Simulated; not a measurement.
Ribbons are cut from the relaxed GaN monolayer (P-6m2, bond 1.85 Å, gap on the mesh 2.15 eV); N counts dimer lines (armchair) or zigzag chains, and the edge energy is per length, the mean of both edges over the sheet. Caps count from half an H2 molecule.

Theory: DFT PBE, scalar-relativistic, plane waves, PAW.

Plane waves to 420 eV, a k mesh through Γ of 1×1×6 on the computed 22-atom cell and Gaussian smearing (0.05 eV); no spin polarisation.

Start (armchair, N = 9 with H caps):

```
CELL_PARAMETERS angstrom
24.60000 0.00000 0.00000
0.00000 9.30000 0.00000
0.00000 0.00000 5.56369
ATOMIC_POSITIONS crystal
Ga 0.69587 0.50000 0.33333
Ga 0.76115 0.50000 0.83333
Ga 0.56529 0.50000 0.33333
Ga 0.63058 0.50000 0.83333
Ga 0.43471 0.50000 0.33333
Ga 0.50000 0.50000 0.83333
Ga 0.30413 0.50000 0.33333
Ga 0.36942 0.50000 0.83333
Ga 0.23885 0.50000 0.83333
N 0.76115 0.50000 0.16667
N 0.63058 0.50000 0.16667
N 0.69587 0.50000 0.66667
N 0.50000 0.50000 0.16667
N 0.56529 0.50000 0.66667
N 0.36942 0.50000 0.16667
N 0.43471 0.50000 0.66667
N 0.23885 0.50000 0.16667
N 0.30413 0.50000 0.66667
H 0.81643 0.50000 0.69224
H 0.18357 0.50000 0.69224
H 0.79706 0.50000 0.25833
H 0.20294 0.50000 0.25833
```

Q: Relax it.

A: The free energy falls by 4 meV/atom.

| Item | Value |
| --- | --- |
| edge energy (eV/Å) | 0.009 |
| period (Å) | 5.570 |
| gap on the mesh (eV) | 2.58 |
| highest filled level or Fermi level under vacuum (eV) | 5.42 |

Relaxed structure:
```xyz
22
Lattice="24.6000 0.0000 0.0000 0.0000 9.3000 0.0000 0.0000 0.0000 5.5697" Properties=species:S:1:pos:R:3 pbc="T T T"
Ga   17.1054    4.6500    1.8779
Ga   18.7500    4.6500    4.6175
Ga   13.9034    4.6500    1.8732
Ga   15.5146    4.6500    4.6587
Ga   10.6966    4.6500    1.8732
Ga   12.3000    4.6500    4.6573
Ga    7.4946    4.6500    1.8779
Ga    9.0854    4.6500    4.6587
Ga    5.8500    4.6500    4.6175
N    18.6532    4.6500    0.8788
N    15.5067    4.6500    0.9436
N    17.1248    4.6500    3.7309
N    12.3000    4.6500    0.9431
N    13.9076    4.6500    3.7292
N     9.0933    4.6500    0.9436
N    10.6924    4.6500    3.7292
N     5.9468    4.6500    0.8788
N     7.4752    4.6500    3.7309
H    20.1050    4.6500    3.8536
H     4.4950    4.6500    3.8536
H    19.5315    4.6500    1.3943
H     5.0685    4.6500    1.3943
```

The run took 120 s on 4 threads of Arm Neoverse V2, on a shared host, peak memory 2.3 GiB.